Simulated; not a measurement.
Computed with DFT PBE, scalar-relativistic, plane waves, PAW. Settings: cutoff 420 eV, Γ-centred meshes spaced at most about 0.3 Å⁻¹, and about 0.25 Å⁻¹ or finer for metals (2π included), Gaussian smearing. No spin polarisation in the final relaxations.

Temperature and zero-point effects are left out.

Two forms of P were relaxed alike.

A.

```
P
1.0
     3.37459    0.00000    0.00000
    -1.68730    2.92248    0.00000
     0.00000    0.00000    4.91548
P
3
Direct
  0.00000 0.50000 0.66667
  0.50000 0.50000 0.33333
  0.50000 0.00000 0.00000
```

B.

```
P
1.0
     7.20904    0.00000    0.00000
    -3.60452    6.24321    0.00000
     0.00000    0.00000    3.19983
P
6
Direct
  0.60088 0.60088 0.16667
  0.39912 0.00000 0.50000
  0.00000 0.39912 0.83333
  0.00000 0.60088 0.33333
  0.39912 0.39912 0.66667
  0.60088 0.00000 0.00000
```

Question: Which form is favoured at zero pressure, and by what margin per atom?

Answer: B is lower, by 137 meV/atom. A has space group P6_222 (No. 180), 16.2 Å³/atom and no gap on its mesh; B has space group P6_122 (No. 178), 24.0 Å³/atom and no gap. Counting all near atoms (those within 1.25 times the shortest such distance or 1.15 times the sum of covalent radii), A has P 4 and B has P 2. In A, P is surrounded by 4 P at 2.35 Å. In B, P is surrounded by 2 P at 2.16 Å. Both come from invented guesses. The part of the Crystallography Open Database at hand lists P in space groups No. 2, 13, 64, 123; no cell shown has one of them.

No dispersion correction is applied, so the spacing and binding between layers, chains or molecules are poorly described (P6_122), and this can change margins and order among such cells. Cells relaxed within their symmetry can be saddle points.

Cost: of two of the runs behind this (PBE cell relaxation; inputs of 3 to 6 atoms), the shorter needed 78 s of wall time and the longer 86 s, on one thread of Arm Neoverse V1. Launch command: `dft run input.yaml --threads 1 --pin off --max-ram 2560MiB --backend cpu --events-out ev --progress --plain --runs-dir out`. The hosts were shared with other jobs. The program was a development build.
